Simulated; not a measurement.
What settings do to one calculation: an Al vacancy in zincblende AlP, 15 atoms, charge −2

unnamed code (PAW, plane waves), atoms fixed. The base input:

```yaml
crystal:
  lattice:
    - [0.000000, 5.470000, 5.470000]
    - [5.470000, 0.000000, 5.470000]
    - [5.470000, 5.470000, 0.000000]
  atoms:
    - { symbol: Al, position: [0.003846, 0.997439, 0.996767] }
    - { symbol: Al, position: [0.000340, 0.999596, 0.500910] }
    - { symbol: Al, position: [0.505050, 0.500017, 0.999999] }
    - { symbol: Al, position: [0.001175, 0.492928, 0.002838] }
    - { symbol: Al, position: [0.498655, 0.995376, 0.500619] }
    - { symbol: Al, position: [0.498265, 0.001518, 0.998212] }
    - { symbol: Al, position: [0.994678, 0.501162, 0.499009] }
    - { symbol: P, position: [0.123762, 0.128110, 0.122492] }
    - { symbol: P, position: [0.628574, 0.626740, 0.618925], spin: 0.25 }
    - { symbol: P, position: [0.129176, 0.123210, 0.625375] }
    - { symbol: P, position: [0.628083, 0.621269, 0.123615], spin: 0.25 }
    - { symbol: P, position: [0.126137, 0.630093, 0.121272] }
    - { symbol: P, position: [0.623966, 0.127869, 0.622875], spin: 0.25 }
    - { symbol: P, position: [0.629367, 0.126225, 0.124816] }
    - { symbol: P, position: [0.119588, 0.616708, 0.633565], spin: 0.25 }
kpoints:
  mp_grid: { grid: [2, 2, 2], shift: [0.5, 0.5, 0.5] }
hamiltonian:
  xc: pbesol
total_charge: -2
magnetization:
  spin_polarized: true
scf:
  occupations: { method: fermi_dirac, width: 0.01 }
output:
  forces: true
  eigenvalues: true
  populations: true
  charged_corrections: { epsilon: 9.8 }
  write_density: true
  write_potential: true
  elf: true
  volumetric_format: npy
```

Command:

```sh
dft run in.yaml --threads 8 --pin off --max-ram 13300MiB --runs-dir r --events-out ev --progress --plain
```

It converged in 18 iterations and 1.6 s of wall time on 8 threads of an EPYC 9R45 processor, on a host shared with other runs; peak host memory 0.93 GiB; largest force component 1.30 eV/Å. The cutoff was the default, 420 eV. The base isn't a converged reference: it has few k points, and its atoms are unrelaxed. Each run below changes the keys shown and caps the iterations.

```tsv
run	changed	ending	iterations	free energy less the base (meV per atom)	rms change of forces (eV/Å)	change of pressure (GPa)	wall time (s, shared host)
1	initial_magnetization 1, width 1.0 eV, xc_grid 2 (2 is the default), max_iter 90	converged	14	-474.7	0.477	–	2.2 CPU
2	dispersion d4, max_iter 70	converged	18	other zero	0.004	–	1.4 CPU
3	dispersion d3bjatm, xc revpbe, dr2_threshold 0.001, max_iter 80	converged	12	other zero	0.034	–	2.9 CPU
4	max_iter 14	not converged	–	–	–	–	–
5	mixing beta 1.0, dr2_threshold 0.0001, ecutrho_ratio 6, max_iter 100	converged	14	0.0	0.000	–	1.4 CPU
6	ecutwfc 480 eV, max_iter 90	converged	18	-0.3	0.000	–	1.6 CPU
8	initial_magnetization 8, dr2_threshold 1e-12, n_extra_bands 1, max_iter 100	refused	–	–	–	–	–
9	mixing algorithm linear, dispersion d3bj, max_iter 100	refused	–	–	–	–	–
10	width 1.0 eV, max_iter 60	converged	13	-474.7	0.477	–	1.6 CPU
```

«Other zero»: another functional, charge or dispersion term moves the zero of energy, so the difference says nothing of accuracy.

Runs lost to time or memory, or doubtful for a known weakness of the program, are left out.

Which changes leave the result alone, and which of the same physical model moves the forces most?

The forces move by under 0.002 eV/Å in runs 5, 6. Run 10 (width 1.0 eV, max_iter 60) moves them most among the runs with the same functional, charge and dispersion term, by 0.477 eV/Å.

Why did some runs give no result?

- run 4: did not converge after 14 iterations: dr2 = 2.78e-6 (threshold 1.00e-7), under the density mixer `msr1`, which `scf.mixing.algorithm: auto` chose by the deck's other keys (type `scf.mixing.algorithm: msr1` to keep it);
- run 8: inconsistent input (scf.n_extra_bands): n_bands = 33 cannot host the net starting moment |Σ_I m_I| = 8.0000 μB: with N_el = 63 the majority spin channel must hold (N_el + |M|)/2 = 35.5000 electrons at no more than one per band — at least 36 bands (33 bands …
- run 9: YAML parse error: error: line 33 column 24: unknown variant `linear`, expected one of auto, anderson, broyden, msr1
